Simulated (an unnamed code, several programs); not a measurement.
In2GaN3 as one 6-atom ordering (I-4m2) on the zincblende lattice, relaxed with r2SCAN in the unnamed code (plane waves, PAW): space group I-4m2 (No. 119), tetragonal; a = 3.402 Å, c = 14.605 Å in the conventional setting, 14.09 Å³ an atom. Around Ga lie 4 N at 1.99 Å; around N lie 2 Ga at 1.99 Å and 2 In at 2.15 Å; around In lie 4 N at 2.15 Å; around N lie 4 In at 2.15 Å. The cell was then scaled with its shape and fractional coordinates held, which makes it stiffer than a relaxed compression. The calculation is spin-unpolarised, and the structure need not be a phase that has been made.

| V (Å³/atom) | E (meV/atom) |
| --- | --- |
| 13.240 | 27.59 |
| 13.663 | 6.50 |
| 14.085 | 0.00 |
| 14.930 | 22.23 |

Question: Pass a cubic E = c₀ + c₁u + c₂u² + c₃u³, with u = V − 13.979 Å³, through these points.

Answer: c₀ = 0.38, c₁ = -7.406, c₂ = 36.365, c₃ = -4.6478 (meV and Å³).

Question: Where is the minimum, and what bulk modulus follows?

Answer: dE/du = 0 at u = +0.104, so V₀ = 14.08 Å³. B = V₀ d²E/dV² = 14.08 × (2c₂ + 6c₃u) = 14.08 × 69.832 = 983 meV/Å³, and 1 meV/Å³ is 0.16022 GPa: 158 GPa. A third-order Birch-Murnaghan fit to all five points gives 14.08 Å³ and 156 GPa.

Question: Predict the energy and the pressure at the withheld volume, 14.508 Å³.

Answer: With u = +0.529: E ≈ 5.95 meV and P = −dE/dV ≈ -4.35 GPa. The run gives 5.87 meV and, from its stress, -4.32 GPa.

Run times: 5 of the runs behind this (r2SCAN single point; inputs of 6 atoms) took 14 to 18 s of wall time each (median 17 s), on 2 threads of Arm Neoverse V2. Launch command: `dft run input.yaml --threads 2 --pin off --max-ram 3686MiB --backend cpu --events-out ev --progress --plain --runs-dir out`. The hosts were shared, and the unnamed code was a development build.
